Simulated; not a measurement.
# ThSi2 (AlB2 type): exact exchange against the cheap answer (a further series)

How far do hybrid functionals move ThSi2 (AlB2 type) from its cheap description, and at what price?

Computed with an electronic-structure code (DFT at several levels, plane waves, PAW, unless a step's input says otherwise).

2 further runs of the same task are left out: 1 that didn't finish, 1 set aside as unsound or not needed.

**1. The system as given**

The structure is hexagonal, space group P6/mmm (No. 191). The conventional cell has a = 4.124 Å, b = 4.124 Å, c = 4.150 Å, α = 90.00°, β = 90.00°, γ = 120.00°. Th (site symmetry 6/mmm) has 12 Si at 3.16 Å as nearest neighbours. Si (site symmetry -6m2) has 3 Si at 2.38 Å and 6 Th at 3.16 Å as nearest neighbours.

Coordinates:

```
CELL_PARAMETERS angstrom
4.12426 0.00000 0.00000
-2.06213 3.57172 0.00000
0.00000 0.00000 4.14952
ATOMIC_POSITIONS crystal
Th 0.00000 0.00000 0.00000
Si 0.33333 0.66667 0.50000
Si 0.66667 0.33333 0.50000
```

An earlier run on this cell at PBE gave 0.37 GPa at 20.375 Å³/atom (8×8×6 mesh), no gap.

All runs below keep this geometry.

Levels to run, all on a 6×6×4 mesh: HSE06 form (fraction 0.35); PBE0 form (fraction 0.2); HSE06 form (fraction 0.2). Hardware: 4 threads of AMD EPYC 9R14 (Zen 4), shared host.

An earlier series ran PBE on this mesh: volume 20.375 Å³/atom, pressure 0.04 GPa, a metal on this mesh.

**2. HSE06 form (fraction 0.35)**

Contents of input.yaml:

```yaml
crystal:
  lattice:
    - [4.1242634394, 0.0, 0.0]
    - [-2.0621317197, 3.5717169104, 0.0]
    - [0.0, 0.0, 4.14951726]
  atoms:
    - { symbol: Th, position: [0.0, 0.0, 0.0] }
    - { symbol: Si, position: [0.3333333333, 0.6666666667, 0.5] }
    - { symbol: Si, position: [0.6666666667, 0.3333333333, 0.5] }
basis:
  ecutwfc: 420
  ecutrho_ratio: 4
kpoints:
  mp_grid: { grid: [6, 6, 4] }
hamiltonian:
  xc: { preset: hse06, exx: { coeff: 0.35, omega: 0.20787 } }
scf:
  occupations: { method: gaussian, width: 0.05 }
  n_extra_bands: 10
output:
  forces: true
  stress: true
  eigenvalues: true
  populations: true
  hubbard: { sites: [{ species: Th, l: f }] }
  dos: { projected: true, de: 0.02 }
```

On the command line:

```console
$ dft run input.yaml --threads 4 --pin off --max-ram 6144MiB --backend cpu --events-out ev --progress --plain --runs-dir out
```

The runs that follow: PBE0 form (fraction 0.2); HSE06 form (fraction 0.2).

What does the calculation give? Wanted: for each run, exact exchange; change of gap; pressure.

As calculated:

| level | exact exchange | gap on the mesh (eV) | change of gap (eV) | pressure (GPa) | wall time | CPU time |
| --- | --- | --- | --- | --- | --- | --- |
| PBE (earlier series) | 0.00 | metal | 0 | 0.0 | 3 s | 5.7 s |
| HSE06 form (fraction 0.35) | 0.35 | metal | 0 | -1.9 | 21 s | 69 s |
| PBE0 form (fraction 0.2) | 0.20 | metal | 0 | -1.3 | 20 s | 70 s |
| HSE06 form (fraction 0.2) | 0.20 | metal | 0 | -1.2 | 19 s | 63 s |

Changes count from PBE. Times are on 4 threads of AMD EPYC 9R14 (Zen 4), shared host; the hybrid runs also made densities of states.

Every hybrid shown leaves the cell metallic on this mesh. The pressure spans -1.9 to 0.0 GPa, negative where a level wants a smaller cell on this coarse mesh, whose own error is in all of them. «metal» means no gap on the mesh; bands that overlap can still move apart without opening one. The median run with exact exchange took 12 times the CPU time of the cheap one. Gaps are over this coarse mesh alone, and total energies of different levels can't be compared. Spin–orbit coupling is left out, though the cell holds Th; in elements this heavy it can shift levels and gaps by tenths of an eV. The program warned that the SCF threshold is loose for the stress of this hybrid run. For a metal under a hybrid functional this mesh is coarse.
